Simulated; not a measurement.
# An added Mg started as a split pair with a P atom in zincblende AlP, 65 atoms, charge 0

These are results of DFT, PBEsol, PAW, plane waves, not measurements.

Command:

```sh
dft run in.yaml --threads 12 --pin off --max-ram 22800MiB --runs-dir r --events-out ev --progress --plain
```

The input less its lattice and atoms (starting moments on atoms near the defect: 2 μB in all):

```yaml
crystal:
  symmetry: { detect: false }
kpoints:
  mp_grid: { grid: [1, 1, 1], shift: [0.25, 0.25, 0.25] }
hamiltonian:
  xc: pbesol
magnetization:
  spin_polarized: true
scf:
  occupations: { method: fermi_dirac, width: 0.01 }
relax:
  f_tol: 0.03
  max_steps: 80
  escape_saddle: false
  adjacent_minimum: "off"
output:
  forces: true
  eigenvalues: true
  populations: true
```

Start:

```
Al P Mg
1.0
    10.94000    0.00000    0.00000
     0.00000   10.94000    0.00000
     0.00000    0.00000   10.94000
Al P Mg
32 32 1
Direct
  0.99939 0.00159 0.00167
  0.00133 0.00312 0.49791
  0.00042 0.50341 0.99921
  0.99934 0.50032 0.50032
  0.50023 0.99910 0.00237
  0.49750 0.99836 0.50101
  0.50068 0.50132 0.99951
  0.50064 0.49604 0.49765
  0.24780 0.25006 0.99943
  0.25003 0.25144 0.50032
  0.24789 0.74790 0.99801
  0.24790 0.75090 0.50581
  0.74992 0.24841 0.00053
  0.75123 0.25035 0.49841
  0.74657 0.75000 0.00596
  0.75252 0.75105 0.50038
  0.24947 0.99864 0.24742
  0.25092 0.99930 0.74964
  0.25002 0.49822 0.24767
  0.25007 0.50038 0.75349
  0.74795 0.00148 0.25054
  0.75211 0.00047 0.74723
  0.74953 0.49932 0.25274
  0.74747 0.50052 0.75103
  0.99941 0.25170 0.24744
  0.99858 0.24955 0.74908
  0.00161 0.75089 0.24763
  0.00177 0.74886 0.74958
  0.50160 0.25171 0.25123
  0.50095 0.25112 0.74909
  0.50035 0.75105 0.25198
  0.49969 0.74691 0.74817
  0.12794 0.12422 0.12476
  0.12243 0.12740 0.62213
  0.12697 0.62456 0.12853
  0.12246 0.62590 0.62320
  0.62493 0.12047 0.12665
  0.62121 0.12402 0.62893
  0.62387 0.62451 0.12505
  0.53683 0.53423 0.62582
  0.37326 0.37602 0.12563
  0.37399 0.37354 0.62699
  0.37471 0.87497 0.12191
  0.37693 0.87227 0.62560
  0.87406 0.37457 0.12642
  0.87618 0.37670 0.62568
  0.87781 0.87267 0.12618
  0.87562 0.87317 0.62470
  0.37112 0.12447 0.37590
  0.37506 0.12461 0.87597
  0.37772 0.62602 0.37719
  0.37242 0.61970 0.87415
  0.87495 0.12391 0.37302
  0.87470 0.12556 0.87386
  0.87260 0.62312 0.37344
  0.87255 0.62518 0.87536
  0.12979 0.37671 0.37489
  0.12528 0.37651 0.87327
  0.12631 0.87614 0.37552
  0.12688 0.86958 0.87594
  0.62688 0.37613 0.37341
  0.62722 0.37388 0.87509
  0.62313 0.87306 0.37358
  0.62878 0.87252 0.87435
  0.71712 0.71352 0.62613
```

Steps:

| step | energy less the first (eV) | largest force component (eV/Å) |
| --- | --- | --- |
| start | 0.000 | 38.327 |
| 1 | -12.065 | 16.580 |
| 2 | -18.529 | 5.521 |
| 3 | -20.740 | 1.564 |
| 4 | -21.419 | 1.040 |
| 5 | -21.714 | 0.999 |
| 6 | -22.040 | 0.812 |
| 7 | -22.315 | 0.823 |
| 8 | -22.578 | 0.776 |
| 9 | -22.843 | 0.391 |
| 10 | -22.863 | 0.286 |
| 11 | -22.888 | 0.095 |
| 12 | -22.893 | 0.068 |
| 13 | -22.894 | 0.008 |

A structure on the way, about -22.32 eV from the start:

```
Al P Mg
1.0
    10.94000    0.00000    0.00000
     0.00000   10.94000    0.00000
     0.00000    0.00000   10.94000
Al P Mg
32 32 1
Direct
  0.99935 0.99899 0.99963
  0.00229 0.00202 0.48896
  0.99985 0.49585 0.99725
  0.99923 0.49765 0.49992
  0.49621 0.99932 0.99680
  0.49789 0.99912 0.50012
  0.49702 0.49650 0.00121
  0.49068 0.49012 0.48815
  0.24929 0.24902 0.99877
  0.24628 0.24591 0.49819
  0.24460 0.74846 0.00323
  0.25005 0.74933 0.49735
  0.74901 0.24393 0.00349
  0.74951 0.24958 0.49741
  0.74989 0.74967 0.00038
  0.77185 0.77149 0.46742
  0.25165 0.99858 0.24856
  0.24876 0.99825 0.74848
  0.24771 0.49776 0.24868
  0.24891 0.49548 0.74774
  0.75009 0.99720 0.24940
  0.75099 0.00573 0.74985
  0.74906 0.49705 0.24674
  0.74490 0.47859 0.75811
  0.99912 0.25139 0.24875
  0.99847 0.24853 0.74849
  0.99772 0.74966 0.24949
  0.00612 0.75080 0.75011
  0.49786 0.24679 0.24841
  0.49591 0.24876 0.74823
  0.49723 0.74883 0.24703
  0.47920 0.74415 0.75808
  0.12458 0.12442 0.12499
  0.12228 0.12183 0.62371
  0.12030 0.62324 0.12495
  0.12555 0.62389 0.62358
  0.62350 0.11973 0.12491
  0.62430 0.12539 0.62344
  0.62416 0.62405 0.12343
  0.59693 0.59640 0.64807
  0.37305 0.37252 0.12588
  0.37009 0.36968 0.62135
  0.37441 0.87381 0.12201
  0.37365 0.87356 0.62401
  0.87431 0.37412 0.12200
  0.87379 0.37325 0.62372
  0.87458 0.87435 0.12366
  0.88298 0.88263 0.62271
  0.37418 0.12351 0.37488
  0.37265 0.12362 0.87273
  0.37259 0.62530 0.37118
  0.36380 0.61910 0.88349
  0.87312 0.12636 0.37127
  0.87583 0.12489 0.87590
  0.87870 0.61911 0.36938
  0.87170 0.62296 0.86967
  0.12388 0.37394 0.37500
  0.12380 0.37238 0.87277
  0.12657 0.87275 0.37133
  0.12536 0.87574 0.87599
  0.62557 0.37207 0.37084
  0.61963 0.36335 0.88376
  0.61936 0.87848 0.36963
  0.62312 0.87126 0.86932
  0.74159 0.74105 0.71771
```

End:

```xyz
65
Lattice="10.9400 0.0000 0.0000 0.0000 10.9400 0.0000 0.0000 0.0000 10.9400" Properties=species:S:1:pos:R:3 pbc="T T T"
Al   10.9217   10.9177   10.9229
Al    0.0129    0.0090    5.3641
Al    0.0130    5.3600    0.0135
Al   10.9288    5.4366    5.4414
Al    5.3639    0.0090    0.0135
Al    5.4405   10.9249    5.4414
Al    5.4402    5.4363   10.9300
Al    5.3838    5.3799    5.3841
Al    2.7239    2.7200   10.9162
Al    2.7133    2.7094    5.4340
Al    2.7201    8.1802   10.9208
Al    2.7230    8.1853    5.4287
Al    8.1841    2.7162   10.9208
Al    8.1892    2.7190    5.4287
Al    8.2054    8.2014    0.0787
Al    8.2056    8.2017    5.3039
Al    2.7241   10.9115    2.7246
Al    2.7204   10.9153    8.1848
Al    2.7132    5.4294    2.7140
Al    2.7230    5.4238    8.1899
Al    8.1842   10.9152    2.7212
Al    8.2057    0.0749    8.2064
Al    8.1890    5.4241    2.7235
Al    8.2048    5.2992    8.2070
Al   10.9154    2.7202    2.7247
Al   10.9193    2.7164    8.1848
Al   10.9190    8.1802    2.7212
Al    0.0788    8.2017    8.2064
Al    5.4334    2.7094    2.7140
Al    5.4277    2.7191    8.1899
Al    5.4280    8.1851    2.7236
Al    5.3031    8.2009    8.2070
P     1.3563    1.3524    1.3570
P     1.3435    1.3396    6.8153
P     1.3432    6.8106    1.3448
P     1.3702    6.8088    6.8137
P     6.8145    1.3393    1.3448
P     6.8127    1.3663    6.8138
P     6.8128    6.8089    1.3706
P     6.7867    6.7828    6.7886
P     4.0831    4.0792    1.3533
P     4.0731    4.0692    6.8219
P     4.0698    9.5386    1.3623
P     4.0634    9.5723    6.7958
P     9.5426    4.0659    1.3623
P     9.5763    4.0595    6.7958
P     9.5777    9.5738    1.3771
P     9.5882    9.5842    6.7819
P     4.0835    1.3484    4.0842
P     4.0694    1.3575    9.5431
P     4.0730    6.8179    4.0738
P     4.0624    6.7907    9.5783
P     9.5424    1.3576    4.0701
P     9.5780    1.3727    9.5790
P     9.5765    6.7908    4.0639
P     9.5879    6.7775    9.5886
P     1.3523    4.0796    4.0842
P     1.3615    4.0655    9.5431
P     1.3615    9.5384    4.0701
P     1.3766    9.5741    9.5790
P     6.8218    4.0691    4.0738
P     6.7946    4.0584    9.5783
P     6.7947    9.5726    4.0639
P     6.7814    9.5840    9.5886
Mg    8.1850    8.1811    8.1842
```

The run converged.

Time: 98 s of wall time on a shared host.

How much energy did the relaxation gain, and which atom moved most?

22.89 eV in 13 steps, from a start with small random displacements (neighbours that lie too close to an added atom are first pushed off); atom 65 (Mg) moved 1.43 Å, the median atom 0.06 Å (drift of the whole cell removed).

The moment started at 2 μB and ended at 0.0 μB; no other spin state is shown. The program warned that the state may not be the lowest. The one k point has no symmetry partners, which can distort the end along one axis.
